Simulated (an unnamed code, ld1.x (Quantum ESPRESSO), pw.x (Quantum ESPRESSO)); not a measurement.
Os: does the TM potential hold in the solid?

Os (Z = 76), norm-conserving Troullier–Martins (Kleinman–Bylander form), made with ld1.x (Quantum ESPRESSO) 7.5 (PBEsol, scalar-relativistic). Core [Xe] 4f14, reference 5d6 6s2 6p0. Waves: 6s (bound): rc 2.45 bohr; 6p (bound, empty): rc 3.55 bohr; 5d (bound): rc 2.50 bohr; 5f channel at 0.4 Ry: rc 3.15 bohr. Local part: all-electron potential smoothed inside 2.30 bohr (lloc = -2). Core correction: Bessel-smoothed model core, default radius (core density twice the valence density).

Atomic tests: cutoffs needed: 30 Ry and 35 Ry (the cutoffs (Ry, on a coarse ladder) from which the occupation-weighted sum of valence levels, in a spherical-Bessel basis at the reference potential, stays within 10 and 1 mRy of its value at 400 Ry); ghost test: no extra level below or beside the all-electron valence levels (s, p, d, f tested) (spherical-Bessel basis up to 400 Ry, 20 bohr box); largest excitation error: -457 meV (all-electron minus pseudo) for 5d4 6s0 6p0, out of 7 test configurations.

Crystal test: diamond Os in pw.x 7.5, no spin, 8³ k-points, Fermi–Dirac smearing 0.01 Ry, cutoffs 50/200 Ry. The lattice is a test structure that the element need not adopt, and mesh and smearing are coarse.

pw.x input:

```
&control
  calculation='scf', prefix='x', pseudo_dir='./', outdir='./tmp', tstress=.true., disk_io='none'
/
&system
  ibrav=0, nat=2, ntyp=1, ecutwfc=50, ecutrho=200, nbnd=16,
  occupations='smearing', smearing='fd', degauss=0.01
/
&electrons
  conv_thr=1e-09, mixing_beta=0.4, electron_maxstep=70
/
ATOMIC_SPECIES
Os 1.0 Os.UPF
CELL_PARAMETERS angstrom
  0.00000000 2.75115103 2.75115103
  2.75115103 0.00000000 2.75115103
  2.75115103 2.75115103 0.00000000
ATOMIC_POSITIONS crystal
Os 0.0000 0.0000 0.0000
Os 0.2500 0.2500 0.2500
K_POINTS automatic
8 8 8 0 0 0
```

```bash
pw.x < Os.scf.in > Os.scf.out
```

**Question.** How does the run end?

**Answer.** It converges; the pressure is -3.99 GPa against 0.05 GPa from all-electron LAPW. The largest radius (3.55 bohr) exceeds half the bond length (2.25 bohr), so the spheres overlap, which is one possible source of error among others. This is a poor potential for the solid. The log shows:

```
     number of k points=    29  Fermi-Dirac smearing, width (Ry)=  0.0100
     iteration #  1     ecut=    50.00 Ry     beta= 0.40
     total energy              =    -129.90557662 Ry
     estimated scf accuracy    <       0.06593888 Ry
     iteration #  2     ecut=    50.00 Ry     beta= 0.40
     total energy              =    -129.89781555 Ry
     estimated scf accuracy    <       0.01814770 Ry
     iteration #  3     ecut=    50.00 Ry     beta= 0.40
     total energy              =    -129.89953201 Ry
     estimated scf accuracy    <       0.00004373 Ry
     iteration #  4     ecut=    50.00 Ry     beta= 0.40
     total energy              =    -129.89956477 Ry
     estimated scf accuracy    <       0.00001186 Ry
     iteration #  5     ecut=    50.00 Ry     beta= 0.40
     total energy              =    -129.89956579 Ry
     estimated scf accuracy    <       0.00000367 Ry
     iteration #  6     ecut=    50.00 Ry     beta= 0.40
     total energy              =    -129.89956590 Ry
     estimated scf accuracy    <       0.00000050 Ry
     iteration #  7     ecut=    50.00 Ry     beta= 0.40
     total energy              =    -129.89956604 Ry
     estimated scf accuracy    <       0.00000010 Ry
     iteration #  8     ecut=    50.00 Ry     beta= 0.40
     total energy              =    -129.89956602 Ry
     estimated scf accuracy    <       0.00000004 Ry
     iteration #  9     ecut=    50.00 Ry     beta= 0.40
     the Fermi energy is    11.1598 ev
!    total energy              =    -129.89956603 Ry
     estimated scf accuracy    <          2.2E-10 Ry
     smearing contrib. (-TS)   =      -0.00741977 Ry
     The total energy is F=E-TS. E is the sum of the following terms:
     one-electron contribution =      14.69265325 Ry
     hartree contribution      =       7.67092591 Ry
     xc contribution           =     -85.94292506 Ry
     ewald contribution        =     -66.31280036 Ry
     convergence has been achieved in   9 iterations
          total   stress  (Ry/bohr**3)                   (kbar)     P=      -39.86
     Message from routine punch:
     Nothing written, as per user request (disk_io='none')
```

One of the runs behind this took 1.8 s (wall time) on one thread of Arm Neoverse V1. The machine was shared with other jobs, which can slow a run.
